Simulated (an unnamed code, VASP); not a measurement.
## C: VASP beside the unnamed code

The input INCAR:

```
SYSTEM = C
ALGO     = Normal         ! electronic algorithm
DIPOL    = 0.5 0.5 0.500
EDIFF    = 1E-7           ! SCF threshold, eV
ENCUT    = 520            ! plane-wave cutoff, eV
GGA      = PE             ! functional
IDIPOL   = 3            
ISIF     = 2              ! what is computed and relaxed
ISMEAR   = 0              ! smearing method
LASPH    = .TRUE.         ! aspherical terms in the spheres
LCHARG   = .TRUE.         ! write CHGCAR
LDIPOL   = .TRUE.       
LELF     = .TRUE.         ! ELF
LREAL    = .FALSE.        ! projectors in reciprocal space
LVACPOTAV= .TRUE.       
LVHAR    = .TRUE.       
LWAVE    = .FALSE.        ! write WAVECAR
NBANDS   = 36             ! bands
NELM     = 60             ! most SCF steps
PREC     = Accurate       ! precision mode
SIGMA    = 0.05           ! smearing width, eV
```

KPOINTS

```
k-points
0
G
  6 6 1
  0 0 0
```

The input POSCAR:

```
C
1.0
    3.6900000000      2.1304224933      0.0000000000
   -3.6900000000      2.1304224933      0.0000000000
    0.0000000000      0.0000000000     21.3500000000
C
12
Direct
    0.0000000000      0.0000000000      0.5784543326
    0.3333333333      0.3333333333      0.5784543326
    0.0000000000      0.0000000000      0.4215456674
    0.3333333333      0.0000000000      0.4215456674
    0.3333333333      0.6666666667      0.5784543326
    0.6666666667      1.0000000000      0.5784543326
    0.3333333333      0.6666666667      0.4215456674
    0.6666666667      0.6666666667      0.4215456674
    0.6666666667      0.3333333333      0.5784543326
    1.0000000000      0.6666666667      0.5784543326
    0.6666666667      0.3333333333      0.4215456674
    1.0000000000      0.3333333333      0.4215456674
```

Input for the unnamed code:

```yaml
crystal:
  lattice:
    - [3.69, 2.1304224933, 0.0]
    - [-3.69, 2.1304224933, 0.0]
    - [0.0, 0.0, 21.35]
  atoms:
    - { symbol: C, position: [0.0, 0.0, 0.5784543326] }
    - { symbol: C, position: [0.3333333333, 0.3333333333, 0.5784543326] }
    - { symbol: C, position: [0.0, 0.0, 0.4215456674] }
    - { symbol: C, position: [0.3333333333, 0.0, 0.4215456674] }
    - { symbol: C, position: [0.3333333333, 0.6666666667, 0.5784543326] }
    - { symbol: C, position: [0.6666666667, 1.0, 0.5784543326] }
    - { symbol: C, position: [0.3333333333, 0.6666666667, 0.4215456674] }
    - { symbol: C, position: [0.6666666667, 0.6666666667, 0.4215456674] }
    - { symbol: C, position: [0.6666666667, 0.3333333333, 0.5784543326] }
    - { symbol: C, position: [1.0, 0.6666666667, 0.5784543326] }
    - { symbol: C, position: [0.6666666667, 0.3333333333, 0.4215456674] }
    - { symbol: C, position: [1.0, 0.3333333333, 0.4215456674] }
scf:
  occupations: { method: gaussian, width: 0.05 }
output:
  forces: true
hamiltonian:
  xc: pbe
kpoints:
  mp_grid: { grid: [6, 6, 1] }
efield:
  axis: 3
  dipole_correction: true
```

Alike in both runs: task single point; functional PBE; k mesh 6 × 6 × 1; occupations gaussian, width 0.05 eV; no spin polarisation.

```csv
,VASP,unnamed code
version,VASP 6.6.1,unnamed code
potentials or method,"VASP PAW PBE potentials, release 64 (C)","scalar-relativistic, plane waves, PAW"
plane-wave cutoff (eV),520,420
valence electrons in the cell,48,48
```

```tsv
	VASP	unnamed code	unnamed code less VASP
rms of the force components (eV/Å)	0.031	0.030	-0.0001
```

Atom by atom the forces differ by 0.000 eV/Å (rms over components).

Time and hardware:

|  | VASP | unnamed code |
| --- | --- | --- |
| wall time | not given | 0.74 s |
| run on | 1 core | 8 threads |
| processor | Intel Xeon Platinum 8488C (Sapphire Rapids) | Arm Neoverse V2 |
| launch command | `mpirun -np 1 vasp_std > vasp.out` | `dft run input.yaml --threads 8 --pin off --max-ram 12288MiB --backend cpu --events-out ev --progress --plain --runs-dir out` |

Each run was timed once on a host shared with other jobs, which can slow it. A run may also have computed things that aren't shown. The unnamed code was a development build.
